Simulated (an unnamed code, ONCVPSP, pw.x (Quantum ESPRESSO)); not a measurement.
# Equation-of-state test of one ONCV potential (silicon (Si))

* Element: Si
* Generator: ONCVPSP 4.0.1
* Type: optimised norm-conserving Vanderbilt (ONCV)
* Functional: LDA (Perdew-Wang 92)
* Relativity: scalar-relativistic
* Frozen core: [Ne]
* Valence charge: 4
* Reference configuration: 3s2 3p2
* Partial waves: 3s: rc 1.60 bohr, ncon 4, nbas 7, qcut 4.6 1/bohr, 2 projectors, debl 3.3 Ha; 3p: rc 2.35 bohr, ncon 3, nbas 6, qcut 3 1/bohr, 2 projectors, debl 2.5 Ha; d scattering state at 0.19 Ha: rc 1.80 bohr, ncon 4, nbas 9, qcut 5.6 1/bohr, 2 projectors, debl 1.4 Ha
* Local potential: polynomial inside 1.35 bohr (lpopt 3, dvloc0 0 Ha)
* Core correction: Teter function, fcfact 3.75, rcfact 1.05

Crystal test: diamond Si in pw.x 7.5, no spin, 9³ k-points, Fermi–Dirac smearing 0.01 Ry, cutoffs 50/200 Ry. The reference is all-electron LAPW (unnamed code) with the same functional, mesh and smearing; V0 and B0 come from Birch–Murnaghan fits to the pressures at five volumes. Errors are pseudo minus all-electron; Δ is the rms difference of the E(V) curves that follow from these fits, minima aligned, over ±6 % about the mean V0. Mesh and smearing are coarse, so the numbers serve the comparison and aren't converged zero-temperature values; the lattice is a test structure that the element need not adopt.

All-electron: a0 = 5.400 Å (V0 = 19.69 Å³/atom), B0 = 96.2 GPa.

Task: How far does the potential miss the all-electron equation of state?

Result: mean pressure error (GPa): -0.48; a0 (Å): 5.391; a0 error (%): -0.16; B0 error (%): -0.5; Δ (meV/atom): 2.1. The largest radius (2.35 bohr) exceeds half the bond length (2.21 bohr), so the spheres overlap, which is one possible source of error among others.

```
V (Å³/atom)  P all-electron (GPa)  P pseudo (GPa)
     18.709                  5.46            4.85
     19.202                  2.53            2.00
     19.694                 -0.03           -0.50
     20.186                 -2.29           -2.70
     20.679                 -4.26           -4.62
```

Task: At the middle volume, how do free energy and pressure move when the wave cutoff is lowered (ecutrho kept at four times it)?

Result:

```csv
cutoff (Ry),shift of F (meV/atom),shift of P (GPa)
22,+5.5,-0.15
30,+0.9,-0.02
40,+0.2,+0.00
```

The run at the middle volume (35 k-points, 7 iterations) took about 9.9 s on one core of a shared host (AMD EPYC 7R43 64-Core Processor, 256 threads, 1004 GiB, load 141).
